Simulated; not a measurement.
Computed with DFT PBE, scalar-relativistic, plane waves, PAW. All cells share a 420 eV cutoff and Γ-centred k meshes spaced about 0.3 Å⁻¹ or finer (0.25 for metals, 2π included). No spin polarisation in the final relaxations.

Temperature and zero-point effects are left out. All come from trial cells, and lower structures may exist.

Task: Order these relaxed structures of B5C2 by energy, lowest first, with the energy over the lowest of them.
1.

```cif
data_structure
_symmetry_space_group_name_H-M 'C2/m'
_symmetry_Int_Tables_number 12
_cell_length_a 8.1984
_cell_length_b 5.5205
_cell_length_c 4.7546
_cell_angle_alpha 90.000
_cell_angle_beta 116.126
_cell_angle_gamma 90.000
_cell_volume 193.20
loop_
_atom_site_label
_atom_site_type_symbol
_atom_site_symmetry_multiplicity
_atom_site_Wyckoff_symbol
_atom_site_fract_x
_atom_site_fract_y
_atom_site_fract_z
_atom_site_occupancy
B1 B 8 j 0.55493 0.76064 0.21353 1
B2 B 8 j 0.83212 0.16133 0.00637 1
B3 B 4 i 0.79042 0.00000 0.67679 1
C1 C 4 i 0.57905 0.00000 0.41845 1
C2 C 4 i 0.99944 0.00000 0.33844 1
```

2.

```cif
data_structure
_symmetry_space_group_name_H-M 'C2/m'
_symmetry_Int_Tables_number 12
_cell_length_a 8.2750
_cell_length_b 5.5135
_cell_length_c 4.9851
_cell_angle_alpha 90.000
_cell_angle_beta 119.355
_cell_angle_gamma 90.000
_cell_volume 198.24
loop_
_atom_site_label
_atom_site_type_symbol
_atom_site_symmetry_multiplicity
_atom_site_Wyckoff_symbol
_atom_site_fract_x
_atom_site_fract_y
_atom_site_fract_z
_atom_site_occupancy
B1 B 8 j 0.05986 0.26282 0.20934 1
B2 B 8 j 0.33238 0.66294 0.00401 1
B3 B 4 i 0.49658 0.50000 0.33142 1
C1 C 4 i 0.10498 0.50000 0.41613 1
C2 C 4 i 0.30003 0.50000 0.69387 1
```

3.

```cif
data_structure
_symmetry_space_group_name_H-M 'C2/m'
_symmetry_Int_Tables_number 12
_cell_length_a 8.3404
_cell_length_b 2.8091
_cell_length_c 7.9748
_cell_angle_alpha 90.000
_cell_angle_beta 120.719
_cell_angle_gamma 90.000
_cell_volume 160.62
loop_
_atom_site_label
_atom_site_type_symbol
_atom_site_symmetry_multiplicity
_atom_site_Wyckoff_symbol
_atom_site_fract_x
_atom_site_fract_y
_atom_site_fract_z
_atom_site_occupancy
B1 B 4 i 0.95598 0.50000 0.37950 1
B2 B 2 c 0.00000 0.00000 0.50000 1
B3 B 4 i 0.16546 0.00000 0.94234 1
C1 C 4 i 0.87230 0.50000 0.15245 1
```

Result: 1 (0 meV/atom), 2 (21 meV/atom), 3 (438 meV/atom). Forms: 1 C2/m; 2 C2/m; 3 C2/m. Counting B atoms around C (those within 1.25 times the shortest such distance or 1.15 times the sum of covalent radii; a slash parts the counts of unlike sites): cell 1 has C 3/5; cell 2 has C 2/5; cell 3 has C 4. Cell 1 holds B–B nets (shortest 1.64 Å) and C–C pairs (shortest 1.53 Å); cell 2 holds B–B bonds in all directions (shortest 1.65 Å) and C–C pairs (shortest 1.53 Å); cell 3 holds B–B chains (shortest 1.63 Å). Even the lowest lies +0.03 eV/atom against the elements.

No dispersion correction is applied, so the spacing and binding between layers, chains or molecules are poorly described (C2/m at 11.5 Å³/atom), and this can change margins and order among such cells. In C2/m at 11.5 Å³/atom an odd number of electrons in the primitive cell allows no gap without spin; a larger cell or a magnetic state could open one. Cells relaxed within their symmetry can be saddle points. Some candidate types were left out of the draw beforehand, so a known form may be missing.

Run times: 6 of the runs behind this (PBE cell relaxation; inputs of 7 to 14 atoms) took 22 s to 4.1 min of wall time each (median 27 s), on one thread of Intel Xeon 6975P-C (Granite Rapids). Launch command: `dft run input.yaml --threads 1 --pin off --max-ram 2560MiB --backend cpu --events-out ev --progress --plain --runs-dir out`. The hosts were shared with other jobs. The program was a development build.
